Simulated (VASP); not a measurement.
# BaS: GW0, energies updated in G on PBE, by spin-orbit coupling

BaS, Fm-3m (no. 225), 2 atoms in the cell.

| Spin-orbit coupling | Quasiparticle gap on the mesh (eV) | Gap of the starting point on the mesh (eV) | Quasiparticle gap at the zone centre (eV) | Starting gap at the zone centre (eV) | Correction of the gap between the band edges on the mesh (eV) |
|---|---|---|---|---|---|
| no | 3.96 | 2.50 | 5.07 | 3.68 | 1.47 |
| yes | 3.91 | 2.45 | 5.02 | 3.63 | 1.47 |

Limits: the gaps are those between levels on the mesh, so a band edge that lies off it isn't seen; an odd mesh misses the points of the zone boundary, where band edges often lie; the gap still moves in the last iteration.

## Input of the first row

INCAR.step1:
```
ALGO     = Normal         # electronic algorithm
EDIFF    = 1E-8           # SCF threshold, eV
ENCUT    = 300            # plane-wave cutoff, eV
GGA      = PE             # functional
ISMEAR   = 0              # smearing method
KPAR     = 4            
LASPH    = T              # aspherical terms in the spheres
LCHARG   = F              # write CHGCAR
LREAL    = F              # projectors in reciprocal space
LWAVE    = T              # write WAVECAR
NELM     = 150            # most SCF steps
PREC     = Accurate       # precision mode
SIGMA    = 0.05           # smearing width, eV
```

INCAR.step2, as INCAR.step1 but for:
```
- ALGO = Normal
- NELM = 150
+ ALGO = Exact
+ ISTART = 1
+ LOPTICS = T
+ NBANDS = 180
+ NELM = 1
```

INCAR.step3, as INCAR.step2 but for:
```
- ALGO = Exact
- EDIFF = 1E-8
- LOPTICS = T
- LWAVE = T
- NELM = 1
+ ALGO = EVGW0
+ ENCUTGW = 130
+ LWAVE = F
+ NBANDSGW = 12
+ NELMGW = 3
+ NOMEGA = 96
+ OMEGAMAX = 20
+ PRECFOCK = Fast
```

KPOINTS:
```
k-points
0
Gamma
  3 3 3
```

POSCAR:
```
BaS
1.0
    0.0000000000      3.1937500000      3.1937500000
    3.1937500000      0.0000000000      3.1937500000
    3.1937500000      3.1937500000      0.0000000000
Ba S
1 1
Direct
    0.0000000000      0.0000000000      0.0000000000
    0.5000000000      0.5000000000      0.5000000000
```

Commands (each step's output is kept before the next begins):
```
cat potpaw_PBE.64/Ba_sv_GW/POTCAR potpaw_PBE.64/S_GW/POTCAR > POTCAR
cp INCAR.step1 INCAR
mpirun -np 4 vasp_std > vasp.out
cp INCAR.step2 INCAR
mpirun -np 4 vasp_std > vasp.out
cp INCAR.step3 INCAR
mpirun -np 4 vasp_std > vasp.out
```

Changes of the last row against the first:
```
(step 1)
+ LSORBIT = True
+ GGA_COMPAT = False
+ MAGMOM = 0 0 0 0 0 0
(step 2)
- NBANDS = 180
+ LSORBIT = True
+ GGA_COMPAT = False
+ MAGMOM = 0 0 0 0 0 0
+ NBANDS = 364
(step 3)
- NBANDS = 180
- NBANDSGW = 12
+ LSORBIT = True
+ GGA_COMPAT = False
+ MAGMOM = 0 0 0 0 0 0
+ NBANDS = 364
+ NBANDSGW = 24
- mpirun -np 4 vasp_std > vasp.out
+ mpirun -np 4 vasp_ncl > vasp.out
```

VASP 6.6.1 took 63 s on 4 cores (Intel Xeon Platinum 8259CL @ 2.50GHz (Skylake/Cascade Lake)), a shared host.
